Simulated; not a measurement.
Theory: DFT PBE, scalar-relativistic, plane waves, PAW. All cells share a 420 eV cutoff and Γ-centred k meshes spaced at most about 0.3 Å⁻¹ (about 0.25 or finer for metals, 2π included). No spin polarisation.

Temperature and zero-point effects are left out.

Two forms of Sc2B3 were relaxed alike.

1.

```yaml
crystal:
  lattice:
    - [3.93050, 0.00000, 0.00000]
    - [-1.96525, 3.40391, 0.00000]
    - [0.00000, 0.00000, 4.73495]
  atoms:
    - { symbol: Sc, position: [0.00000, 0.00000, 0.00000] }
    - { symbol: Sc, position: [0.33333, 0.66667, 0.50000] }
    - { symbol: B, position: [0.66667, 0.33333, 0.17804] }
    - { symbol: B, position: [0.66667, 0.33333, 0.82196] }
    - { symbol: B, position: [0.00000, 0.00000, 0.50000] }
```

2.

```yaml
crystal:
  lattice:
    - [1.58647, 0.91595, 6.76770]
    - [-1.58647, 0.91595, 6.76770]
    - [0.00000, -1.83190, 6.76770]
  atoms:
    - { symbol: Sc, position: [0.41229, 0.41229, 0.41229] }
    - { symbol: Sc, position: [0.58771, 0.58771, 0.58771] }
    - { symbol: B, position: [0.00000, 0.00000, 0.00000] }
    - { symbol: B, position: [0.16655, 0.16655, 0.16655] }
    - { symbol: B, position: [0.83345, 0.83345, 0.83345] }
```

Question: Which is lower in energy, and by how much?

Answer: Cell 2 is lower, by 0.58 eV/atom. Cell 1 has space group P-6m2 (No. 187), 12.7 Å³/atom and no gap on its mesh; cell 2 has space group R-3m (No. 166), 11.8 Å³/atom and no gap. Counting B atoms around Sc (those within 1.25 times the shortest such distance or 1.15 times the sum of covalent radii, 1.27 where that leaves under three; a plus sign parts nearer from farther groups; a slash parts the counts of unlike sites), cell 1 has Sc 8/3+6 and cell 2 has Sc 9. Cell 1 holds B–B pairs (shortest 1.69 Å); cell 2 holds B–B nets (shortest 1.83 Å). The denser one is the lower, and pressure would at first widen the difference. In cell 1, around Sc on its first site lie 8 B at 2.37–2.42 Å; Sc on its second site has 3 B at 2.27 Å and 6 B at 2.73 Å; around B on a site of symmetry 3m lie 1 B at 1.69 Å, 3 Sc at 2.42 Å, 3 Sc at 2.73 Å and 3 B at 2.73 Å; 1 more site not described. In cell 2, Sc has 9 B at 2.43–2.56 Å; B on a site of symmetry -3m is surrounded by 6 Sc at 2.43 Å; B on a site of symmetry 3m has 3 B at 1.83 Å and 6 Sc at 2.55–2.56 Å. Both come from invented guesses.

Cells relaxed within their symmetry can be saddle points.
